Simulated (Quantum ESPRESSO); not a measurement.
# black phosphorene, layer by layer, part 2 of 7

Wanted: polarisability and band edges of black phosphorene, layer by layer.

Quantum ESPRESSO 7.5; plane-wave DFT, PBE, GBRV ultrasoft pseudopotentials.

So far. Step 2 (Relaxing cell and ions, 1 layer):  The last row is no step: it is a fresh SCF in the final cell with a new plane-wave basis, +0 meV from the row before.

## Step 3: Ground state, 1 layer: no field

The zero-field run is the reference. tefield and dipfield are on already, so that all runs share k-points and boundary.

Level of this step: plane-wave DFT, PBE, GBRV ultrasoft pseudopotentials (Quantum ESPRESSO 7.5).

File n1.f0.in:

```
&control
  prefix = 'n1.f0'
  outdir = './out'
  pseudo_dir = './pseudo'
  calculation = 'scf'
  tprnfor = .true.
  tefield = .true.
  dipfield = .true.
/
&system
  ibrav = 0
  nat = 4
  ntyp = 1
  ecutwfc = 40
  ecutrho = 200
  occupations = 'smearing'
  smearing = 'fd'
  degauss = 0.004
  edir = 3
  emaxpos = 0.97
  eopreg = 0.04
  eamp = 0.0
  nbnd = 14
/
&electrons
  conv_thr = 1e-09
  mixing_beta = 0.4
  electron_maxstep = 120
  mixing_mode = 'plain'
/
ATOMIC_SPECIES
  P   30.9738  p_pbe_v1.5.uspp.F.UPF
CELL_PARAMETERS angstrom
  4.44240711200000 0.00000000000000 0.00000000000000
  0.00000000000000 3.29673915700000 0.00000000000000
  0.00000000000000 0.00000000000000 19.24000000000000
ATOMIC_POSITIONS crystal
  P   0.082694787200 0.000000000000 0.444886186200
  P   0.417447114900 0.500000000000 0.444885661300
  P   0.917305212800 0.000000000000 0.555113813800
  P   0.582552885100 0.500000000000 0.555114338700
K_POINTS automatic
  6 8 1 0 0 0
```

Launch:

```bash
$ OMP_NUM_THREADS=1 mpirun -n 4 pw.x -nk 2 -in n1.f0.in > n1.f0.out
```

The program printed:

```text
[banner, memory and clock lines left out]
Program PWSCF v.7.5 starts
[citation notice left out]

[...]
bravais-lattice index     =            0
     lattice parameter (alat)  =       8.3949  a.u.
     unit-cell volume          =    1901.5363 (a.u.)^3
     number of atoms/cell      =            4
     number of atomic types    =            1
     number of electrons       =        20.00
     number of Kohn-Sham states=           14
     kinetic-energy cutoff     =      40.0000  Ry
     charge density cutoff     =     200.0000  Ry
     scf convergence threshold =      1.0E-09
     mixing beta               =       0.4000
     number of iterations used =            8  plain     mixing
     Exchange-correlation=  SLA  PW   PBX  PBC
                           (   1   4   3   4   0   0   0)

[...]
PseudoPot. # 1 for P  read from file:
     ./pseudo/p_pbe_v1.5.uspp.F.UPF
     Pseudo is Ultrasoft + core correction, Zval =  5.0
     Generated by new atomic code, or converted to UPF format
     Using radial grid of  903 points,  6 beta functions with:
                l(1) =   0
                l(2) =   0
                l(3) =   1
                l(4) =   1
                l(5) =   2
                l(6) =   2
     Q(r) pseudized with  8 coefficients,  rinner =    1.300   1.300   1.300
                                                       1.300   1.300

     atomic species   valence    mass     pseudopotential
     P                 5.00    30.97380     P ( 1.00)

     No symmetry found

[...]
number of k points=    26  Fermi-Dirac smearing, width (Ry)=  0.0040
[...]
Dense  grid:    90723 G-vectors     FFT dimensions: (  40,  30, 180)

     Smooth grid:    64923 G-vectors     FFT dimensions: (  36,  25, 150)

     Initial potential from superposition of free atoms

     starting charge      19.9994, renormalised to      20.0000

     negative rho (up, down):  1.219E-04 0.000E+00

     Adding external electric field

     Computed dipole along edir(3) :
        Dipole               -0.0000 Ry au,         -0.0000 Debye
        Dipole field         -0.0000 Ry au,

        Potential amp.        0.0000 Ry
        Total length         34.9040 bohr

     Starting wfcs are   16 randomized atomic wfcs

     per-process dynamical memory:    41.2 Mb

     Self-consistent Calculation

     iteration #  1     ecut=    40.00 Ry     beta= 0.40
     Davidson diagonalization with overlap
     ethr =  1.00E-02,  avg # of iterations =  3.0

     Threshold (ethr) on eigenvalues was too large:
     Diagonalizing with lowered threshold

     Davidson diagonalization with overlap
     ethr =  3.10E-04,  avg # of iterations =  2.8

     negative rho (up, down):  1.940E-04 0.000E+00

     Adding external electric field

     Computed dipole along edir(3) :
        Dipole               -0.0001 Ry au,         -0.0001 Debye
        Dipole field         -0.0000 Ry au,

        Potential amp.        0.0000 Ry
        Total length         34.9040 bohr

     total energy              =     -62.06457817 Ry
     estimated scf accuracy    <       0.06402114 Ry

     iteration #  2     ecut=    40.00 Ry     beta= 0.40
[...]
negative rho (up, down):  2.724E-04 0.000E+00

[...]
Dipole                0.0001 Ry au,          0.0004 Debye
[...]
total energy              =     -62.06189378 Ry
     estimated scf accuracy    <       0.01916080 Ry

     iteration #  3     ecut=    40.00 Ry     beta= 0.40
[...]
negative rho (up, down):  2.894E-04 0.000E+00

[...]
Dipole               -0.0007 Ry au,         -0.0017 Debye
[...]
total energy              =     -62.06313520 Ry
     estimated scf accuracy    <       0.00049768 Ry

     iteration #  4     ecut=    40.00 Ry     beta= 0.40
[...]
negative rho (up, down):  3.002E-04 0.000E+00

[...]
Dipole                0.0011 Ry au,          0.0027 Debye
[...]
total energy              =     -62.06346067 Ry
     estimated scf accuracy    <       0.00009289 Ry

     iteration #  5     ecut=    40.00 Ry     beta= 0.40
[...]
negative rho (up, down):  3.068E-04 0.000E+00

[...]
Dipole               -0.0036 Ry au,         -0.0091 Debye
[...]
total energy              =     -62.06351964 Ry
     estimated scf accuracy    <       0.00001569 Ry

     iteration #  6     ecut=    40.00 Ry     beta= 0.40
[...]
negative rho (up, down):  3.120E-04 0.000E+00

[...]
Dipole                0.0002 Ry au,          0.0005 Debye
[...]
total energy              =     -62.06352703 Ry
     estimated scf accuracy    <       0.00002956 Ry

     iteration #  7     ecut=    40.00 Ry     beta= 0.40
[...]
negative rho (up, down):  3.149E-04 0.000E+00

[...]
Dipole                0.0003 Ry au,          0.0009 Debye
[...]
total energy              =     -62.06352921 Ry
     estimated scf accuracy    <       0.00000207 Ry

     iteration #  8     ecut=    40.00 Ry     beta= 0.40
[...]
negative rho (up, down):  3.167E-04 0.000E+00

[...]
Dipole                0.0000 Ry au,          0.0001 Debye
[...]
total energy              =     -62.06353061 Ry
     estimated scf accuracy    <       0.00000088 Ry

     iteration #  9     ecut=    40.00 Ry     beta= 0.40
[...]
negative rho (up, down):  3.179E-04 0.000E+00

[...]
Dipole               -0.0001 Ry au,         -0.0002 Debye
[...]
total energy              =     -62.06353069 Ry
     estimated scf accuracy    <       0.00000008 Ry

     iteration # 10     ecut=    40.00 Ry     beta= 0.40
[...]
negative rho (up, down):  3.187E-04 0.000E+00

[...]
Dipole               -0.0000 Ry au,         -0.0000 Debye
[...]
total energy              =     -62.06353077 Ry
     estimated scf accuracy    <       0.00000001 Ry

     iteration # 11     ecut=    40.00 Ry     beta= 0.40
[...]
negative rho (up, down):  3.199E-04 0.000E+00

[...]
Dipole                0.0001 Ry au,          0.0002 Debye
[...]
End of self-consistent calculation

          k = 0.0000 0.0000 0.0000 (  8157 PWs)   bands (ev):

   -16.8558 -14.2326 -10.7311  -7.4720  -6.3781  -6.2221  -5.1586  -3.5442
    -3.4597  -1.6819  -0.9330  -0.1298   1.0221   1.7560

          k = 0.0000 0.1684 0.0000 (  8141 PWs)   bands (ev):

   -16.6690 -14.0380 -10.8509  -7.3270  -6.4734  -6.2116  -6.0232  -4.2791
    -3.4572  -1.7398  -0.7537   0.8292   1.2822   2.2363

[...]
the Fermi energy is    -1.2950 ev

!    total energy              =     -62.06353078 Ry
     estimated scf accuracy    <          5.8E-10 Ry
     smearing contrib. (-TS)   =      -0.00000382 Ry
     internal energy E=F+TS    =     -62.06352696 Ry

     The total energy is F=E-TS. E is the sum of the following terms:
     one-electron contribution =    -346.78456374 Ry
     hartree contribution      =     176.80624358 Ry
     xc contribution           =     -23.62181916 Ry
     ewald contribution        =     131.53661236 Ry
     electric field correction =       0.00000000 Ry

     convergence has been achieved in  11 iterations

     negative rho (up, down):  3.199E-04 0.000E+00

     Forces acting on atoms (cartesian axes, Ry/au):

     atom    1 type  1   force =     0.00020548    0.00000004   -0.00293421
     atom    2 type  1   force =    -0.00034421   -0.00000002   -0.00291669
     atom    3 type  1   force =    -0.00020585   -0.00000013    0.00293420
     atom    4 type  1   force =     0.00034458    0.00000010    0.00291669

     Total force =     0.005878     Total SCF correction =     0.000059

[...]
```

Run time: 23 s. Hardware: 4 MPI ranks of Arm Neoverse V1, shared host; peak memory 0.34 GiB; 90 s of CPU time.

Numbers from this step:

```
free energy                          : -844.4174 eV
dipole along the normal              : 4.16e-5 e·Å
valence top, on the run's zero       : -1.682 eV
conduction bottom, on the run's zero : -0.9330 eV
gap by band count                    : 0.7489 eV
```

The run needed 11 iterations to bring the estimated error under 1e-09 Ry; the largest force on any atom, held or free, is 0.08 eV/Å.

## Step 4: Electrostatic potential, 1 layer

The vacuum level is read from the electrostatic potential (plot_num = 11), averaged over planes.

File n1.f0.pot.in:

```
&inputpp
  prefix = 'n1.f0'
  outdir = './out'
  filplot = 'n1.f0.pot.dat'
  plot_num = 11
/
```

Launch:

```bash
$ OMP_NUM_THREADS=1 mpirun -n 4 pp.x -in n1.f0.pot.in > n1.f0.pot.out
```

The program printed:

```text
[banner, memory and clock lines left out]
Program POST-PROC v.7.5 starts

          URL

     ./out/n1.f0.save/

     IMPORTANT: XC functional enforced from input :
     Exchange-correlation= PBE
                           (   1   4   3   4   0   0   0)
     Any further DFT definition will be discarded
     Please, verify this is what you really want

     negative rho (up, down):  3.199E-04 0.000E+00

     Adding external electric field

     Computed dipole along edir(3) :
        Dipole                0.0001 Ry au,          0.0002 Debye
        Dipole field          0.0000 Ry au,

        Potential amp.       -0.0000 Ry
        Total length         34.9040 bohr

     Calling punch_plot, plot_num =  11

     Adding external electric field

     Computed dipole along edir(3) :
        Dipole                0.0001 Ry au,          0.0002 Debye
        Dipole field          0.0000 Ry au,

        Potential amp.       -0.0000 Ry
        Total length         34.9040 bohr

     Writing data to file  n1.f0.pot.dat
     Message from routine chdens:
     namelist plot not found or invalid, exiting
```

The job ended after 0.95 s (4 MPI ranks; peak memory 0.1 GiB; 3.4 s of CPU time).

Numbers from this step:

- slope of the potential above: 2.29e-5 eV/Å
- upper vacuum line continued to the top atoms, over the valence top: 4.922 eV
- slope of the potential below: -1.87e-5 eV/Å
- lower vacuum line continued to the bottom atoms, over the valence top: 4.923 eV
- vacuum level at the upper face over the valence top of the mesh: 4.922 eV
- vacuum level at the lower face over the valence top of the mesh: 4.923 eV

Electrostatic potential energy of an electron, with the sawtooth; zero at the highest filled level of the SCF mesh. Table of potential energy, planar mean by z:

```tsv
z (Å)	potential energy, planar mean (eV)
0.0	4.92
0.5	4.92
1.0	4.92
1.5	4.92
2.0	4.92
2.5	4.92
3.0	4.92
3.5	4.92
4.0	4.92
4.5	4.92
5.0	4.92
5.5	4.92
6.0	4.90
6.5	4.80
7.0	4.35
7.5	2.37
8.0	-5.65
8.5	-16.9
9.0	-9.86
9.5	-0.716
10.0	-3.90
10.5	-15.8
11.0	-12.4
11.5	-0.226
12.0	3.75
12.5	4.67
13.0	4.86
13.5	4.91
14.0	4.92
14.5	4.92
15.0	4.92
15.5	4.92
16.0	4.92
16.5	4.92
17.0	4.92
17.5	4.92
18.0	4.92
18.5	4.92
19.0	4.92
```

## Step 5: Self-consistent run, 1 layer: field 0.1 V/Å

eamp is the field in Hartree atomic units (1 a.u. = 51.42 V/Å). With dipfield on, it is the field in the vacuum beside an isolated sheet. The run starts from the density of the one before.

n1.f1.in, as its differences from the input of step 3:

```diff
@@ -1,3 +1,3 @@
 &control
-  prefix = 'n1.f0'
+  prefix = 'n1.f1'
   outdir = './out'
@@ -21,3 +21,3 @@
   eopreg = 0.04
-  eamp = 0.0
+  eamp = 0.00194469
   nbnd = 14
@@ -29,2 +29,3 @@
   mixing_mode = 'plain'
+  startingpot = 'file'
 /
```

Launch:

```bash
$ cp -r out/n1.f0.save out/n1.f1.save
$ OMP_NUM_THREADS=1 mpirun -n 4 pw.x -nk 2 -in n1.f1.in > n1.f1.out
```

The program printed:

```text
[banner, memory and clock lines left out]
Program PWSCF v.7.5 starts
[...]
number of electrons       =        20.00
     number of Kohn-Sham states=           14
     kinetic-energy cutoff     =      40.0000  Ry
     charge density cutoff     =     200.0000  Ry
[...]
number of k points=    26  Fermi-Dirac smearing, width (Ry)=  0.0040
[...]
Dense  grid:    90723 G-vectors     FFT dimensions: (  40,  30, 180)
[...]
The initial density is read from file :
[...]
negative rho (up, down):  3.199E-04 0.000E+00
[...]
Starting wfcs are   16 randomized atomic wfcs
[...]
negative rho (up, down):  3.195E-04 0.000E+00
[...]
estimated scf accuracy    <       0.00726384 Ry
[...]
negative rho (up, down):  3.196E-04 0.000E+00
[...]
estimated scf accuracy    <       0.03691186 Ry
[...]
negative rho (up, down):  3.199E-04 0.000E+00
[...]
estimated scf accuracy    <       0.00016942 Ry
[...]
negative rho (up, down):  3.198E-04 0.000E+00
[...]
estimated scf accuracy    <       0.00013037 Ry
[...]
negative rho (up, down):  3.198E-04 0.000E+00
[...]
estimated scf accuracy    <       0.00000119 Ry
[...]
negative rho (up, down):  3.197E-04 0.000E+00
[...]
estimated scf accuracy    <       0.00000014 Ry
[...]
negative rho (up, down):  3.197E-04 0.000E+00
[...]
estimated scf accuracy    <       0.00000002 Ry
[...]
negative rho (up, down):  3.196E-04 0.000E+00
[...]
Computed dipole along edir(3) :
        Dipole                0.0701 Ry au,          0.1783 Debye
        Dipole field          0.0005 Ry au,
        E field amplitude [Ha a.u.]:  1.9447E-03
        Potential amp.        0.1034 Ry
        Total length         34.9040 bohr
[...]
the Fermi energy is    -1.2810 ev
!    total energy              =     -62.06366707 Ry
     estimated scf accuracy    <          7.7E-10 Ry
     smearing contrib. (-TS)   =      -0.00000384 Ry
     internal energy E=F+TS    =     -62.06366323 Ry
[...]
one-electron contribution =    -346.78391200 Ry
     hartree contribution      =     176.80566528 Ry
     xc contribution           =     -23.62178857 Ry
     ewald contribution        =     131.53661236 Ry
     electric field correction =      -0.00024030 Ry
     convergence has been achieved in   8 iterations
     negative rho (up, down):  3.196E-04 0.000E+00
[...]
Total force =     0.005892     Total SCF correction =     0.000037
[...]
```

The job ended after 20 s (4 MPI ranks; peak memory 0.42 GiB; 81 s of CPU time).

Read from the output:

- free energy: -844.4192 eV
- Fermi energy: -1.281 eV
- dipole along the normal: 0.03712 e·Å
- valence top, on the run's zero: -1.668 eV
- conduction bottom, on the run's zero: -0.9192 eV
- gap by band count: 0.7485 eV

(Part 2 of 7 ends here.)

[Logs are printed without paths, hosts, clocks, repeated set-up lines and the standing remarks that a program may print on its own settings, such as how far it seeks lower states.]

[Hosts, paths, dates, database ids (printed as entryN), source tags and the programs' standing remarks are cut or masked in the printed files.]

[Maps of the electrostatic potential energy from the unnamed code leave out the sawtooth potential of an applied field or a dipole correction, so their vacuum need not be flat; planar profiles and work functions include it.]
